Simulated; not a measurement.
## Ba3In2Br2O5, relaxation

The input file (plane waves):

```yaml
crystal:
  lattice:
    - [0.0, 4.242495, 0.0]
    - [4.242495, 0.0, 0.0]
    - [2.121248, 2.121248, -12.483907]
  atoms:
    - { symbol: Ba, position: [0.5, 0.5, 0.0] }
    - { symbol: Ba, position: [0.3386, 0.3386, 0.3228] }
    - { symbol: Ba, position: [0.6614, 0.6614, 0.6772] }
    - { symbol: In, position: [0.0822, 0.0822, 0.8356] }
    - { symbol: In, position: [0.9178, 0.9178, 0.1644] }
    - { symbol: Br, position: [0.2053, 0.2053, 0.5894] }
    - { symbol: Br, position: [0.7947, 0.7947, 0.4106] }
    - { symbol: O, position: [0.594, 0.094, 0.812] }
    - { symbol: O, position: [0.094, 0.594, 0.812] }
    - { symbol: O, position: [0.406, 0.906, 0.188] }
    - { symbol: O, position: [0.906, 0.406, 0.188] }
    - { symbol: O, position: [0.0, 0.0, 0.0] }
  symmetry: { tolerance: 0.0003 }
kpoints:
  mp_grid: { grid: [5, 5, 5], shift: [0, 0, 0] }
magnetization:
  spin_polarized: false
scf:
  occupations: { method: fermi_dirac, width: 0.0781 }
  lower_state_search: "off"
hamiltonian:
  pseudopotentials: { kind: paw }
  xc: r2scan
basis:
  ecutwfc: 500
  fft_grid_basis: typed
relax:
  max_steps: 60
  cell: { p_target: 0.0 }
output:
  forces: true
  stress: true
  eigenvalues: true
  populations: true
  elf: true
  write_potential: true
  volumetric_format: npy
  dos:
    e_range: [-12, 8]
    de: 0.05
    projected: { site_lists: { Ba: [Ba], Br: [Br], In: [In], O: [O] } }
  write_density: true
  bader: false
checkpoint:
  read: saved_state
```

The command:

```bash
dft run input.yaml --threads 2 --pin off --max-ram 2560MiB --backend cpu --events-out ev --progress --plain --runs-dir out
```

Origin of the cell: a known structure type with other elements, at an estimated volume, so it need not be a known compound.

The saved state is a converged single point of the same cell.

Steps («new basis» is an SCF on plane waves selected anew at the same cell):

| step | ΔF (meV/atom) | max force component (eV/Å) | P (GPa) | volume (Å³) | SCF iterations | step was |
| --- | --- | --- | --- | --- | --- | --- |
| 1 | 0.0 | 0.753 | 3.92 | 224.69 | 6 | accepted |
| 2 | -18.1 | 0.599 | 0.08 | 236.58 | 8 | accepted |
| 3 | -22.6 | 0.280 | -0.87 | 239.30 | 7 | accepted |
| 4 | -24.3 | 0.079 | -0.10 | 237.99 | 6 | accepted |
| 5 | -24.7 | 0.034 | 0.14 | 238.27 | 7 | accepted |
| 6 | -24.8 | 0.022 | -0.02 | 239.70 | 7 | accepted |
| 7 | -24.9 | 0.018 | 0.00 | 239.64 | 6 | accepted |
| 8 | -24.9 | 0.005 | -0.01 | 239.67 | 5 | accepted |
| 9 | -25.1 | 0.005 | -0.01 | 239.67 | 7 | new basis |

The starting structure.

Space group I4/mmm (No. 139); the run's cell has a = 4.242 Å, b = 4.242 Å, c = 12.839 Å, α = 80.49°, β = 80.49°, γ = 90.00°. Shortest distances: In–O 2.05 Å, Ba–O 2.71 Å, O–O 3.00 Å, Br–In 3.07 Å, Ba–Br 3.19 Å, Br–O 3.50 Å.

After:

Space group I4/mmm (No. 139); the run's cell has a = 4.279 Å, b = 4.279 Å, c = 13.437 Å, α = 80.84°, β = 80.84°, γ = 90.00°. Shortest distances: In–O 2.06 Å, Ba–O 2.72 Å, O–O 3.03 Å, Br–In 3.26 Å, Ba–Br 3.30 Å, Ba–In 3.60 Å.

```yaml
crystal:
  lattice:
    - [0.00000, 4.27872, 0.00000]
    - [4.27872, 0.00000, 0.00000]
    - [2.13936, 2.13936, -13.09148]
  atoms:
    - { symbol: Ba, position: [0.50000, 0.50000, 0.00000] }
    - { symbol: Ba, position: [0.34699, 0.34699, 0.30601] }
    - { symbol: Ba, position: [0.65301, 0.65301, 0.69399] }
    - { symbol: In, position: [0.07882, 0.07882, 0.84236] }
    - { symbol: In, position: [0.92118, 0.92118, 0.15764] }
    - { symbol: Br, position: [0.20350, 0.20350, 0.59301] }
    - { symbol: Br, position: [0.79650, 0.79650, 0.40699] }
    - { symbol: O, position: [0.58891, 0.08891, 0.82219] }
    - { symbol: O, position: [0.08891, 0.58891, 0.82219] }
    - { symbol: O, position: [0.41109, 0.91109, 0.17781] }
    - { symbol: O, position: [0.91109, 0.41109, 0.17781] }
    - { symbol: O, position: [0.00000, 0.00000, 0.00000] }
```

- Free energy lowered by: 25.1 meV/atom
- Volume change: 6.67 %
- Final pressure: -0.01 GPa
- Relaxation steps listed: 9
- Formation energy (elements under the same functional, gases as molecules, uncorrected): -2.413 eV/atom

Caveats: the relaxation held the start's symmetry, so the end may be a saddle point.

It ran for 270 s of wall time on 2 CPU thread(s) of a shared host, from a saved density.
